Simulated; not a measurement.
LaY3O6 (P3m1)

All numbers below come from DFT PBE, scalar-relativistic, plane waves, PAW.

Plane waves to 420 eV, a k mesh through Γ of 6×6×2 on the computed 10-atom cell and Gaussian smearing (0.02 eV); no spin polarisation.

The structure is relaxed at this level of theory with its symmetry kept, and needn't be the ground state of this composition.

Space group P3m1 (No. 156), trigonal, a = 3.743 Å, c = 11.940 Å. Around La lie 3 O at 2.31 Å, 4 O at 2.58–2.64 Å, 1 O at 3.59 Å, 6 La at 3.74 Å and 6 Y at 3.74–3.79 Å; around Y on its first site lie 4 O at 2.25–2.35 Å and 3 O at 2.56 Å; Y on its second site is surrounded by 4 O at 2.22–2.30 Å, 3 O at 2.64 Å, 1 O at 3.52 Å, 9 Y at 3.61–3.74 Å and 3 La at 3.79 Å; Y on its third site has 4 O at 2.23–2.26 Å, 3 O at 2.65 Å, 9 Y at 3.60–3.74 Å and 3 La at 3.74 Å; O on its first site is surrounded by 3 Y at 2.22 Å, 1 La at 2.58 Å, 3 O at 2.80 Å and 3 O at 2.97 Å; O on its second site has 4 Y at 2.23–2.35 Å, 3 O at 2.77 Å and 3 O at 2.99 Å; 4 more sites not described.

| Item | Value |
| --- | --- |
| Volume per atom | 14.49 Å³ |
| Formation energy from the elements' standard states (uncorrected) | -3.455 eV/atom |
| Kohn–Sham band gap | 4.02 eV, indirect from Γ to K |
| Orbital (Löwdin) character of the top 1 eV of the valence band | O 2p 89 % |
| Orbital (Löwdin) character of the lowest 1 eV of the conduction band | Y 4d 35 %, La 4f 34 %, La 5d 17 %, O 2p 9 % |
| Electron masses at the edge by direction of the standard setting (m_e; one valley, along these axes only; no spin-orbit coupling) | x: 0.95; y: 0.95; z: 1.3 |
| Hole masses at the edge by direction of the standard setting (m_e; one valley, along these axes only; no spin-orbit coupling) | x: 1.9; y: 1.9; z: 0.65 |
| Bader charge by site (e) | La (1 in the cell) 2.00, Y (1 in the cell) 2.15, Y (1 in the cell) 2.13, Y (1 in the cell) 2.13, O (1 in the cell) -1.39, O (1 in the cell) -1.40, O (1 in the cell) -1.33, O (1 in the cell) -1.40 |

Spin-orbit coupling is left out, which matters for the bands of heavy elements.

The cell was found from a structure generator's guess, not taken from experiment. Kohn–Sham gaps at this level usually fall short of measured ones. Löwdin shares on free-atom orbitals overweight diffuse shells in the empty bands.

Wall time of the runs with 10 atoms in the input, where recorded: PBE cell relaxation, 18 s; PBE single point, 40 s. They ran on 4 threads of Arm Neoverse V2. Launch command: `dft run input.yaml --threads 4 --pin off --max-ram 8192MiB --backend cpu --events-out ev --progress --plain --runs-dir out`. This isn't a like-for-like benchmark. The hosts were shared with other jobs. The program was a development build.
